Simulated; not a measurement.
Theory: DFT PBE, scalar-relativistic, plane waves, PAW. All cells share a 420 eV cutoff and Γ-centred k meshes spaced at most about 0.3 Å⁻¹ (2π included). No spin polarisation in the final relaxations.

Temperature and zero-point effects are left out.

Compare these two cells of Zn2CdO3, each relaxed at this level.

A. Space group P6_3mc (No. 186), hexagonal, a = 3.374 Å, c = 16.706 Å. Around Zn on its first site lie 4 O at 1.97–2.04 Å; Zn on its second site has 4 O at 1.99–2.04 Å; around Cd lie 4 O at 2.17–2.23 Å; O on its first site is surrounded by 1 Zn at 1.97 Å and 3 Cd at 2.17 Å; around O on its second site lie 4 Zn at 1.99–2.04 Å; 1 more site not described.

B. Space group I-4m2 (No. 119), tetragonal, a = 3.363 Å, c = 14.520 Å. Zn is surrounded by 4 O at 2.01 Å; Cd has 4 O at 2.21 Å; O on a site of symmetry 2mm has 2 Zn at 2.01 Å and 2 Cd at 2.21 Å; around O on a site of symmetry -4m2 lie 4 Zn at 2.01 Å.

Question: Which form is favoured at zero pressure, and by what margin per atom?

Answer: B is lower, by 14 meV/atom. A has Zn and Cd ordered on wurtzite sites, space group P6_3mc (No. 186), 13.7 Å³/atom and a gap of 0.16 eV on its mesh; B has Zn and Cd ordered on zinc blende sites, space group I-4m2 (No. 119), 13.7 Å³/atom and a gap of 0.16 eV. Both come from invented guesses.

Kohn–Sham gaps at this level usually fall short of measured ones. With atoms moved at random, I-4m2 came back. Other cells relaxed within their symmetry can be saddle points.

Of two of the runs behind this (PBE cell relaxation; inputs of 6 to 12 atoms), the shorter needed 3 min of wall time and the longer 5.5 min, on one thread of Arm Neoverse V2. Launch command: `dft run input.yaml --threads 1 --pin off --max-ram 2560MiB --backend cpu --events-out ev --progress --plain --runs-dir out`. The hosts were shared, and the program was a development build.
